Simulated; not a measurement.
# AlAs: the cell at several levels of theory

Aim: relax AlAs in the NiAs-type structure with PBE and r2SCAN and see how far the functionals disagree on the cell. This is a trial cell built on a prototype, not taken from a measured structure, and it needn't be the compound's ground state.

Program: an electronic-structure code. PAW datasets, plane waves, zero pressure. No spin polarisation and no zero-point or thermal motion; the cell was built from a prototype and may be hypothetical.

### Step 1. Starting point

This is the cell as the run starts from it, not yet at rest; its lengths are not the crystal's.

Space group P6_3/mmc (No. 194), hexagonal; a = 3.543 Å, c = 5.776 Å in the conventional setting, 15.70 Å³ an atom. Al has 6 As at 2.50 Å; As has 6 Al at 2.50 Å.

As a file:

```cif
data_structure
_symmetry_space_group_name_H-M 'P6_3/mmc'
_symmetry_Int_Tables_number 194
_cell_length_a 3.5435
_cell_length_b 3.5435
_cell_length_c 5.7759
_cell_angle_alpha 90.000
_cell_angle_beta 90.000
_cell_angle_gamma 120.000
_cell_volume 62.81
loop_
_atom_site_label
_atom_site_type_symbol
_atom_site_symmetry_multiplicity
_atom_site_Wyckoff_symbol
_atom_site_fract_x
_atom_site_fract_y
_atom_site_fract_z
_atom_site_occupancy
Al1 Al 2 a 0.00000 0.00000 0.00000 1
As1 As 2 c 0.33333 0.66667 0.25000 1
```

### Step 2. Relaxing with PBE

Contents of input.yaml:

```yaml
crystal:
  lattice:
    - [3.54348369, 0.0, 0.0]
    - [-1.771741845, 3.0687468934, 0.0]
    - [0.0, 0.0, 5.7758784147]
  atoms:
    - { symbol: Al, position: [0.0, 0.0, 0.0] }
    - { symbol: Al, position: [0.0, 0.0, 0.5] }
    - { symbol: As, position: [0.3333333333, 0.6666666667, 0.25] }
    - { symbol: As, position: [0.6666666667, 0.3333333333, 0.75] }
kpoints:
  mp_grid: { grid: [12, 12, 4] }
hamiltonian:
  xc: pbe
scf:
  occupations: { method: fermi_dirac, width: 0.02 }
relax:
  f_tol: 0.005
  cell: {}
```

On the command line:

```bash
$ dft run input.yaml --threads 2 --pin off --max-ram 2211MiB --backend cpu --events-out ev --progress --plain --runs-dir out
```

Further steps of the session: r2SCAN: cell and atoms.

Q: Predict the outcome of this session. Wanted: for each run, a; c; volume; space group; SCF geometries.

**Answer**, as computed:

| level | a (Å) | c (Å) | volume (Å³/atom) | space group | SCF geometries |
| --- | --- | --- | --- | --- | --- |
| PBE | 3.788 | 5.972 | 18.556 | P6_3/mmc | 8 |
| r2SCAN | 3.758 | 5.907 | 18.061 | P6_3/mmc | 5 |

In words: From the start to the first minimum the volume moved by +18.2 %. The volume runs from r2SCAN (least) to PBE (most), a spread of 2.7 %, or 0.9 % in length if all axes shared it alike.

Wall-clock times with 4 atoms in the input: PBE relaxation, 13 s; r2SCAN relaxation, 20 s. They ran on 2 threads (processor not recorded). The times give a sense of scale, and aren't a controlled comparison. The program was a development build.
